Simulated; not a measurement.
**Two states of Rb$_{2}$LaRhF$_{6}$**

```
La Rh Rb F
1.0
     9.05571    0.00000    0.00000
     0.15667    5.97207    0.00000
     0.00000    0.00000   15.72646
La Rh Rb F
1 1 2 6
Direct
  0.89129 0.33159 0.15624
  0.37385 0.38314 0.13735
  0.61587 0.82263 0.14725
  0.11292 0.82092 0.13994
  0.36074 0.62896 0.06457
  0.87942 0.07664 0.04984
  0.91433 0.65163 0.04369
  0.36714 0.12172 0.08384
  0.58258 0.35467 0.14861
  0.12152 0.35430 0.16534
```

Single point with r2SCAN. Cutoff 500 eV, PAW datasets, 2×3×1 (shifted by 0.5, 0.5, 0 steps) k mesh, methfessel-paxton filling (width 0.0243 eV).

State A: Rh2 up (collinear spin). State B: no moments (no spin polarisation).

Problem. Which state is lower, and how do they differ?

Solution. State A is lower by 64.8 meV an atom at zero smearing.

```
state  free energy (meV/atom)  largest moment in a small sphere (μB)  net moment (μB/cell)           gap on mesh (eV)  pressure (GPa)  largest force (eV/Å)
    A                     0.0                                   0.47                  2.00  0.03 (under the smearing)             0.7                  4.96
    B                    64.9                                   0.00                  0.00  0.04 (under the smearing)             0.6                  4.89
```

Origin: a slab in vacuum, so it need not be a known compound. Caveats: the exchange-correlation potential is rough where the density is thin; the k mesh is coarse if the cell is a metal; atoms or cell far from equilibrium; stress is the mean over slab and vacuum.

Time and hardware: of two timed runs behind this (inputs of 10 atoms), the shorter took 46 s of wall time and the longer 1.8 min, on 4 threads (processor not recorded). The program was a development build.
